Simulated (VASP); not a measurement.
## VASP 6.6.1 run: SrTe

INCAR

```
ISIF = 2
NSW = 0
SIGMA = 0.01
ALGO = Normal
ENCUT = 520
PREC = Medium
ISMEAR = 0
LCHARG = .FALSE.
EDIFF = 1E-7
LWAVE = .FALSE.
NBANDS = 9
NELM = 120
METAGGA = RSCAN
LREAL = .FALSE.
LASPH = .TRUE.
IBRION = -1
```

KPOINTS

```
KPOINTS created by Atomic Simulation Environment
0
Gamma
6 6 6
0 0 0
```

POSCAR

```
Sr Te
 1.0000000000000000
     3.9427314607000001    0.0000000000000000    0.0000000000000000
     0.0000000000000000    3.9427314607000001    0.0000000000000000
     0.0000000000000000    0.0000000000000000    3.9427314607000001
 Sr  Te
   1   1
Cartesian
  0.0000000000000000  0.0000000000000000  0.0000000000000000
  1.9713657303500001  1.9713657303500001  1.9713657303500001
```

The recommended PBE PAW datasets give the neutral cell 16 valence electrons.

Command

```
mpirun -np 1 vasp_std
```

**Question.** Predict the outcome of this run.

**Answer.** It converged. Results: gap between bands v and c on the k mesh 0.66 eV; least direct gap on the k mesh 0.66 eV; pressure 4.9 GPa. Band v is the last that the valence electrons fill when counted band by band, and c is the next.

OSZICAR

```
N       E                     dE             d eps       ncg     rms          rms(c)
DAV:   1     0.155460531826E+02    0.15546E+02   -0.77058E+03   360   0.162E+03
DAV:   2    -0.740784045141E+02   -0.89624E+02   -0.87271E+02   422   0.268E+02
DAV:   3    -0.794816910072E+02   -0.54033E+01   -0.53515E+01   461   0.650E+01
DAV:   4    -0.797448917798E+02   -0.26320E+00   -0.26239E+00   546   0.131E+01
DAV:   5    -0.797510344758E+02   -0.61427E-02   -0.61357E-02   471   0.184E+00    0.139E+01
DAV:   6    -0.756784897029E+02    0.40725E+01   -0.22035E+00   540   0.108E+01    0.825E+00
DAV:   7    -0.756566694739E+02    0.21820E-01   -0.41857E-01   451   0.540E+00    0.229E+00
DAV:   8    -0.756629839074E+02   -0.63144E-02   -0.26525E-02   500   0.180E+00    0.625E-01
DAV:   9    -0.756617131891E+02    0.12707E-02   -0.62834E-03   433   0.515E-01    0.221E-01
DAV:  10    -0.756617015915E+02    0.11598E-04   -0.12440E-03   493   0.234E-01    0.718E-02
DAV:  11    -0.756617481435E+02   -0.46552E-04   -0.89227E-05   431   0.982E-02    0.101E-02
DAV:  12    -0.756617473817E+02    0.76173E-06   -0.83368E-06   429   0.254E-02    0.508E-03
DAV:  13    -0.756617475330E+02   -0.15129E-06   -0.68535E-07   394   0.101E-02    0.245E-03
DAV:  14    -0.756617474968E+02    0.36205E-07   -0.11303E-07   197   0.322E-03
   1 F= -.75661747E+02 E0= -.75661747E+02  d E =-.151995E-65
```

On sound settings r²SCAN gives a gap of 0.70 eV on its mesh and a pressure of 5.0 GPa for the intended cell.

Run time: the VASP run behind this (2 atoms in its input) needed 19 s of wall time on one MPI rank of Intel Xeon Platinum 8488C. The host was shared with other jobs.
